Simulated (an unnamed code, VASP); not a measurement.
# ZnO (ZnO (10-10), 5 units) in two plane-wave programs

One calculation is typed for both programs; each brings its own data sets. How far apart do they land? The cell is taken from a series of runs on this material, whose earlier steps may have relaxed, scaled, displaced or heated it; both programs get it as it stands.

Main program and level: unnamed code; plane waves, with VASP 6.6.1 beside it; PBE.

**1. Starting point**

The cell holds 20 atoms: 10 Zn and 10 O. Its edges and angles: a = 3.250 Å, b = 5.210 Å, c = 30.197 Å, α = 90.0°, β = 90.0°, γ = 90.0°. It derives from ZnO (wurtzite ZnO). Vacuum lies along c.

**2. VASP: single point, PBE, pair 1**

With cell and atoms fixed, the geometry can't cause a difference; cores, projectors, grids and the points listed under the comparison can.

Lines of VASP's logs that name or quote its potential files are left out.

The input, INCAR:

```
SYSTEM = ZnO
PREC = Accurate
ENCUT = 520
EDIFF = 1E-06
NELM = 120
ISMEAR = 0
SIGMA = 0.01
LREAL = .FALSE.
ALGO = Normal
GGA = PE
NBANDS = 111
LORBIT = 11
LWAVE = .FALSE.
LCHARG = .FALSE.
ISIF = 2
LDIPOL = .TRUE.
IDIPOL = 3
DIPOL = 0.5 0.5 0.5
LVHAR = .TRUE.
LASPH = .TRUE.
GGA_COMPAT = .FALSE.
EFERMI = MIDGAP
NELMDL = -8
KPAR = 4
```

The input, POSCAR:

```
ZnO
1.0
    3.2500000000      0.0000000000      0.0000000000
    0.0000000000      5.2100000000      0.0000000000
    0.0000000000      0.0000000000     30.1965244366
Zn O
10 10
Direct
    0.0000000000      0.0342450048      0.3046678851
    0.5000000000      0.4964942518      0.3215317506
    0.5000000000      0.9984475232      0.3909974583
    0.0000000000      0.4918884962      0.4196142650
    0.0000000000      0.9941605287      0.4848488265
    0.5000000000      0.4941605287      0.5151511737
    0.5000000000      0.9918884962      0.5803857351
    0.0000000000      0.4984475232      0.6090025419
    0.0000000000      0.9964942518      0.6784682495
    0.5000000000      0.5342450048      0.6953321150
    0.0000000000      0.3845820167      0.2928536295
    0.5000000000      0.8775199454      0.3264984097
    0.5000000000      0.3787712472      0.3875217646
    0.0000000000      0.8765033603      0.4217518487
    0.0000000000      0.3773876256      0.4830720955
    0.5000000000      0.8773876256      0.5169279046
    0.5000000000      0.3765033603      0.5782481514
    0.0000000000      0.8787712472      0.6124782355
    0.0000000000      0.3775199455      0.6735015904
    0.5000000000      0.8845820166      0.7071463707
```

The input, KPOINTS:

```
Automatic mesh
0
Gamma
8 6 1
0 0 0
```

Potentials, in the order of the species: Zn and O (PBE family, release 64).

The run is started by

```console
mpirun -np 4 vasp_std
```

Numbers of over 12 decimals in the logs are rounded to 6 here.

The program printed:

```text
[banner, memory and clock lines left out]
running    4 mpi-ranks, on    1 nodes
 distrk:  each k-point on    1 cores,    4 groups
 distr:  one band on    1 cores,    1 groups

 POSCAR found type information on POSCAR ZnO
 POSCAR found :  2 types and      20 ions
|                                                                             |
|               ----> ADVICE to this user running VASP <----                  |
|                                                                             |
|     You have a (more or less) 'large supercell' and for larger cells it     |
|     might be more efficient to use real-space projection operators.         |
|     Therefore, try LREAL= Auto in the INCAR file.                           |
|     Mind: For very accurate calculation, you might also keep the            |
|     reciprocal projection scheme (i.e. LREAL=.FALSE.).                      |
|                                                                             |

 LDA part: xc-table for (Slater+PW92), standard interpolation
 POSCAR, INCAR and KPOINTS ok, starting setup
 FFT: planning ... GRIDC
 FFT: planning ... GRID_SOFT
 FFT: planning ... GRID
 WAVECAR not read
 entering main loop
       N       E                     dE             d eps       ncg     rms          rms(c)
DAV:   1     0.201174021920E+04    0.20117E+04   -0.82091E+04  4472   0.184E+03
DAV:   2     0.334029397722E+03   -0.16777E+04   -0.15667E+04  4792   0.474E+02
DAV:   3    -0.660204818963E+02   -0.40005E+03   -0.39172E+03  4788   0.221E+02
DAV:   4    -0.103962301270E+03   -0.37942E+02   -0.37467E+02  5032   0.697E+01
DAV:   5    -0.104763351208E+03   -0.80105E+00   -0.79781E+00  5080   0.104E+01
DAV:   6    -0.104775159630E+03   -0.11808E-01   -0.11800E-01  4978   0.119E+00
DAV:   7    -0.104775374100E+03   -0.21447E-03   -0.21443E-03  5104   0.159E-01
DAV:   8    -0.104775378930E+03   -0.48298E-05   -0.48295E-05  5008   0.230E-02    0.329E+01
DAV:   9    -0.862104571303E+02    0.18565E+02   -0.60291E+01  7328   0.790E+01    0.193E+01
DAV:  10    -0.876510842282E+02   -0.14406E+01   -0.19434E+01  4786   0.206E+01    0.122E+01
DAV:  11    -0.879430487491E+02   -0.29196E+00   -0.75977E+00  6765   0.224E+01    0.561E+00
DAV:  12    -0.872965445421E+02    0.64650E+00   -0.18191E+00  7000   0.139E+01    0.186E+00
DAV:  13    -0.873064722808E+02   -0.99277E-02   -0.79157E-01  5163   0.329E+00    0.393E-01
DAV:  14    -0.873108410634E+02   -0.43688E-02   -0.36823E-02  5192   0.119E+00    0.256E-01
[...]
DAV:  27    -0.873131696709E+02   -0.35237E-05   -0.66239E-07  3169   0.514E-03    0.155E-03
DAV:  28    -0.873131729447E+02   -0.32738E-05   -0.27755E-07  3045   0.424E-03    0.145E-03
DAV:  29    -0.873131778570E+02   -0.49123E-05   -0.17626E-07  3139   0.543E-03    0.927E-04
DAV:  30    -0.873131797579E+02   -0.19009E-05   -0.19054E-07  3179   0.380E-03    0.729E-04
DAV:  31    -0.873131807965E+02   -0.10386E-05   -0.68229E-08  3193   0.166E-03    0.491E-04
DAV:  32    -0.873131820201E+02   -0.12235E-05   -0.25641E-08  3100   0.223E-03    0.357E-04
DAV:  33    -0.873131834101E+02   -0.13900E-05   -0.35858E-08  3048   0.945E-04    0.193E-04
DAV:  34    -0.873131842484E+02   -0.83832E-06   -0.22923E-08  3097   0.111E-03
   1 F= -.87313184E+02 E0= -.87313184E+02  d E =0.000000E+00
```

Parts of OUTCAR (step 2):

```text
ion  position               nearest neighbor table
   1  0.000  0.034  0.305-  11 1.86  12 1.93  12 1.93   2 2.95   2 2.95
   2  0.500  0.496  0.322-  11 1.93  11 1.93  12 1.99  13 2.08   1 2.95   1 2.95
   3  0.500  0.998  0.391-  14 1.98  14 1.98  13 1.98  12 2.05
   4  0.000  0.492  0.420-  13 1.98  13 1.98  14 2.00  15 2.01
   5  0.000  0.994  0.485-  16 1.99  16 1.99  15 2.00  14 2.00
   6  0.500  0.494  0.515-  15 1.99  15 1.99  16 2.00  17 2.00
   7  0.500  0.992  0.580-  18 1.98  18 1.98  17 2.00  16 2.01
   8  0.000  0.498  0.609-  17 1.98  17 1.98  18 1.98  19 2.05
   9  0.000  0.996  0.678-  20 1.93  20 1.93  19 1.99  18 2.08  10 2.95  10 2.95
  10  0.500  0.534  0.695-  20 1.86  19 1.93  19 1.93   9 2.95   9 2.95
  11  0.000  0.385  0.293-   1 1.86   2 1.93   2 1.93
  12  0.500  0.878  0.326-   1 1.93   1 1.93   2 1.99   3 2.05
  13  0.500  0.379  0.388-   4 1.98   4 1.98   3 1.98   2 2.08
  14  0.000  0.877  0.422-   3 1.98   3 1.98   5 2.00   4 2.00
  15  0.000  0.377  0.483-   6 1.99   6 1.99   5 2.00   4 2.01
  16  0.500  0.877  0.517-   5 1.99   5 1.99   6 2.00   7 2.01
  17  0.500  0.377  0.578-   8 1.98   8 1.98   6 2.00   7 2.00
  18  0.000  0.879  0.612-   7 1.98   7 1.98   8 1.98   9 2.08
  19  0.000  0.378  0.674-  10 1.93  10 1.93   9 1.99   8 2.05
  20  0.500  0.885  0.707-  10 1.86   9 1.93   9 1.93

  LATTYP: Found a simple orthorhombic cell.
 ALAT       =     3.2500000000
 B/A-ratio  =     1.6030769231
 C/A-ratio  =     9.2912382882

 Subroutine GETGRP returns: Found  4 space group operations
 (whereof  2 operations were pure point group operations)

The static configuration has the point symmetry C_1h.
 The point group associated with its full space group is C_2v.

 Found     20 irreducible k-points:

   k-points           NKPTS =     20   k-points in BZ     NKDIM =     20   number of bands    NBANDS=    111

   dimension x,y,z NGX =    24 NGY =   40 NGZ =  240
   dimension x,y,z NGXF=    48 NGYF=   80 NGZF=  480

   ENCUT  =  520.0 eV  38.22 Ry    6.18 a.u.   6.04  9.69 56.15*2*pi/ulx,y,z

   NELECT =     180.0000    total number of electrons

 k-points in reciprocal lattice and weights: Automatic mesh
   0.00000000  0.00000000  0.00000000       0.021
   0.12500000  0.00000000  0.00000000       0.042
   0.25000000  0.00000000  0.00000000       0.042
   0.37500000  0.00000000  0.00000000       0.042
   0.50000000  0.00000000  0.00000000       0.021
   0.00000000  0.16666667  0.00000000       0.042
   0.12500000  0.16666667  0.00000000       0.083
   0.25000000  0.16666667  0.00000000       0.083
   0.37500000  0.16666667  0.00000000       0.083
[...]
0.37500000  0.50000000  0.00000000       0.042
   0.50000000  0.50000000  0.00000000       0.021

 dipolmoment           0.000000      0.000000     -0.000000 electrons x Angstroem

 average (electrostatic) potential at core
       1 -40.2532       2 -39.2982       3 -39.8496       4 -39.6271       5 -39.7054
       6 -39.7054       7 -39.6271       8 -39.8496       9 -39.2982      10 -40.2532
      11 -76.2635      12 -77.3376      13 -76.8245      14 -77.0584      15 -76.9716
      16 -76.9716      17 -77.0584      18 -76.8245      19 -77.3376      20 -76.2635

 E-fermi :  -2.0431

 k-point     1 :       0.0000    0.0000    0.0000
  band No.  band energies     occupation
    ...
     86      -2.8257      2.00000
     87      -2.7892      2.00000
     88      -2.7705      2.00000
     89      -2.4657      2.00000
     90      -2.4488      2.00000
     91      -1.6374      0.00000
     92      -0.9519      0.00000
     93      -0.0463      0.00000
     94       0.9310      0.00000
     95       1.8967      0.00000
    ...

 k-point     2 :       0.1250    0.0000    0.0000
  band No.  band energies     occupation
    ...
     86      -2.9387      2.00000
     87      -2.8867      2.00000
     88      -2.8713      2.00000
     89      -2.7868      2.00000
     90      -2.7604      2.00000
     91      -0.9505      0.00000
     92      -0.4709      0.00000
     93       0.2863      0.00000
     94       1.1880      0.00000
     95       2.1379      0.00000
    ...

 k-point     3 :       0.2500    0.0000    0.0000
  band No.  band energies     occupation
    ...
     86      -3.3118      2.00000
     87      -3.1943      2.00000
     88      -3.1402      2.00000
     89      -3.0095      2.00000
     90      -2.9555      2.00000
     91       0.2264      0.00000
     92       0.5052      0.00000
     93       1.0006      0.00000
     94       1.7200      0.00000
     95       2.6380      0.00000
    ...

  Total        7.4334185      8.1010317      1.0532445      0.0000000      0.0000000      0.0000000
  in kB       23.2927693     25.3847488      3.3003634      0.0000000      0.0000000      0.0000000
  external PRESSURE =      17.3259605 kB  Pullay stress =       0.0000000 kB

  energy-cutoff  :      520.00
  volume of cell :      511.30
      direct lattice vectors                 reciprocal lattice vectors
     3.250000000  0.000000000  0.000000000     0.307692308  0.000000000  0.000000000
     0.000000000  5.210000000  0.000000000     0.000000000  0.191938580  0.000000000
     0.000000000  0.000000000 30.196524437     0.000000000  0.000000000  0.033116394

 POSITION                                       TOTAL-FORCE (eV/Angst)
 -----------------------------------------------------------------------------------
      0.00000      0.17842      9.19991         0.000000     -0.049549     -0.031356
      1.62500      2.58674      9.70914         0.000000      0.003641      0.027954
      1.62500      5.20191     11.80676         0.000000     -0.006833     -0.014837
      0.00000      2.56274     12.67089         0.000000      0.001693      0.008462
      0.00000      5.17958     14.64075         0.000000     -0.002204     -0.005592
      1.62500      2.57458     15.55578         0.000000     -0.002204      0.005592
      1.62500      5.16774     17.52563         0.000000      0.001693     -0.008462
      0.00000      2.59691     18.38976         0.000000     -0.006833      0.014837
      0.00000      5.19174     20.48738         0.000000      0.003641     -0.027954
      1.62500      2.78342     20.99661         0.000000     -0.049549      0.031356
      0.00000      2.00367      8.84316         0.000000      0.068840     -0.088681
      1.62500      4.57188      9.85912         0.000000     -0.030275      0.015841
      1.62500      1.97340     11.70181         0.000000      0.017327     -0.033816
      0.00000      4.56658     12.73544         0.000000     -0.005990      0.009216
      0.00000      1.96619     14.58710         0.000000      0.003350     -0.010068
      1.62500      4.57119     15.60943         0.000000      0.003350      0.010068
      1.62500      1.96158     17.46108         0.000000     -0.005990     -0.009216
      0.00000      4.57840     18.49471         0.000000      0.017327      0.033816
      0.00000      1.96688     20.33741         0.000000     -0.030275     -0.015841
      1.62500      4.60867     21.35336         0.000000      0.068840      0.088681
 -----------------------------------------------------------------------------------
    total drift:                                0.000000     -0.003752     -0.000083

  FREE ENERGIE OF THE ION-ELECTRON SYSTEM (eV)
  ---------------------------------------------------
  free  energy   TOTEN  =       -87.3131842484 eV

  energy  without entropy=      -87.3131842484  energy(sigma->0) =      -87.31318425

 vacuum level on the upper side and lower side of the slab         3.341         3.341

 total charge
# of ion       s       p       d       tot
------------------------------------------
    1        0.510   0.476   9.880  10.866
    2        0.463   0.486   9.901  10.851
    3        0.455   0.471   9.894  10.820
    4        0.452   0.467   9.896  10.815
    5        0.451   0.468   9.896  10.815
    6        0.451   0.468   9.896  10.815
    7        0.452   0.467   9.896  10.815
    8        0.455   0.471   9.894  10.820
    9        0.463   0.486   9.901  10.851
   10        0.510   0.476   9.880  10.866
   11        1.557   3.426   0.000   4.983
   12        1.552   3.451   0.000   5.004
   13        1.552   3.436   0.000   4.988
   14        1.550   3.448   0.000   4.998
   15        1.550   3.445   0.000   4.995
   16        1.550   3.445   0.000   4.995
   17        1.550   3.448   0.000   4.998
   18        1.552   3.436   0.000   4.988
   19        1.552   3.451   0.000   5.004
   20        1.557   3.426   0.000   4.983
--------------------------------------------------
tot         20.188  39.149  98.932 158.269

[... 3 further parts left out ...]
```

(Continued in part 2 of 2.)

[Lines on the potential files, build, host, timing and source positions are cut from VASP's logs without a mark.]

[Logs are printed without paths, hosts, clocks, repeated set-up lines and the standing remarks that a program may print on its own settings, such as how far it seeks lower states.]

[Hosts, paths, dates, database ids (printed as entryN), source tags and the programs' standing remarks are cut or masked in the printed files.]

[VASP runs that did not converge can be left out without a line of their own.]
